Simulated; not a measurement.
The elements of this relaxed trial crystal are hidden behind letters.

```
lattice vectors (Å)
   5.2184    0.0000    0.0000
  -2.6092    4.5193    0.0000
   0.0000    0.0000    5.2179
fractional positions
X 0.0000 0.0000 0.5000
Z 0.5000 0.0000 0.7589
Z 0.0000 0.5000 0.7589
Z 0.5000 0.5000 0.7589
Z 0.5000 0.0000 0.2411
Z 0.0000 0.5000 0.2411
Z 0.5000 0.5000 0.2411
Z 0.0000 0.0000 0.0000
```

All numbers below come from an electronic-structure code, DFT PBE, scalar-relativistic, plane waves, PAW. The final run on the 8-atom cell used 420 eV, a Γ-centred 6×6×6 mesh, 0.10 eV smearing and no spin polarisation.

```
Space group                              : P6/mmm (No. 191)
Conventional cell                        : a = 5.218 Å, c = 5.218 Å
Volume per atom                          : 15.38 Å³
Density                                  : 3.88 g/cm³
Formation energy                         : +0.04 eV/atom
Gap on the 6×6×6 mesh of the 8-atom cell : 0 eV (a metal)
```

Energies are uncorrected and count from the elements' standard states at the same level.

Task: X is a d-block element of period 5 and Z is a p-block element of period 3. Which elements are they?

Result: X = Zr, Z = Si, so the formula is ZrSi7. Density times volume gives a mean mass of 3.88 × 15.38/1.6605 = 35.9 u per atom, and this set has 36.0 u. Among the elements that the hints allow, noble gases aside, only these give it. Zr is surrounded by 2 Si at 2.61 Å and 12 Si at 2.94 Å; around Si on a site of symmetry 2mm lie 6 Si at 2.52–2.70 Å, 2 Si at 2.90 Å and 2 Zr at 2.94 Å; around Si on a site of symmetry 6/mmm lie 2 Zr at 2.61 Å and 12 Si at 2.90 Å.

A later test with randomly moved atoms ended 2 meV/atom higher, in Amm2 at a loose tolerance, which is no clear verdict on its stability. Another cell of the same search, in P2_1, lies 38 meV/atom lower, so this cell isn't the stable form at this level.

Wall times, where recorded: PBE single point (8 atoms), 7.1 s on one thread; PBE cell relaxation (3 runs, 8 to 16 atoms), 12 to 66 s each on 1 to 4 threads. They ran on AMD EPYC 9R45 (Zen 5). Launch command of the longest: `dft run input.yaml --threads 4 --pin off --max-ram 10240MiB --backend cpu --events-out ev --progress --plain --runs-dir out`. This isn't a like-for-like benchmark. The hosts were shared with other jobs. The program was a development build.
